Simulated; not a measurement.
**Response of YbS to small distortions**

```
Yb S
1.0
     0.00000    2.79035    2.79035
     2.79035    0.00000    2.79035
     2.79035    2.79035    0.00000
Yb S
1 1
Direct
  0.00000 0.00000 0.00000
  0.50000 0.50000 0.50000
```

Atoms are numbered in the order listed.

The structure comes from a relaxation in the same program, started in the rocksalt type, and has space group Fm-3m. Whether it is a known phase or the ground state wasn't checked.

Semilocal functionals without a Hubbard term describe localised f shells poorly; where the shell is localised, the real material differs.

Spin–orbit coupling is left out, though it moves levels of the heavy atoms by tenths of an eV or more.

These are results of DFT, PBE, all-electron LAPW, scalar-relativistic, not measurements.

The runs use a Γ-centred 13×13×13 k mesh, Fermi–Dirac smearing of 0.08 eV, basis error target 1 meV/atom, no spin polarisation.

The unchanged cell is at 0.06 GPa.

In a metal, stresses and small energies carry noise from the k mesh.

x, y and z are the Cartesian axes of the cell as listed; fractional coordinates follow a strain, and an engineering shear is twice the off-diagonal strain component.

(1) One change gave: energy change under 1 meV/atom; stress change (xx, yy, zz, yz, xz, xy) 0.00, 0.00, 0.00, 0.00, 0.00, -0.38 GPa, compression positive. Which change was it?
A. atom 2 (S) moved by (0.0849, 0.0849, 0.0000) Å
B. z strained by -1.5 % at fixed volume
C. xy engineering shear strain of +1 %

Results:

(1) C. For z strained by -1.5 % at fixed volume: energy change +4 meV/atom; stress change (xx, yy, zz, yz, xz, xy) -1.09, -1.09, 2.46, 0.00, 0.00, 0.00 GPa, compression positive. For atom 2 (S) moved by (0.0849, 0.0849, 0.0000) Å: energy change +17 meV/atom; stress change (xx, yy, zz, yz, xz, xy) 0.71, 0.71, -0.05, 0.00, 0.00, -0.16 GPa, compression positive; change of the force on S2 (-0.403, -0.403, 0.000) eV/Å.

Timing: 4 timed runs behind this (inputs of 2 atoms) took 60 s to 4.7 min of wall time each, on one thread of Arm Neoverse V1 (where recorded). Some hosts were shared with other jobs. The program was a development build.
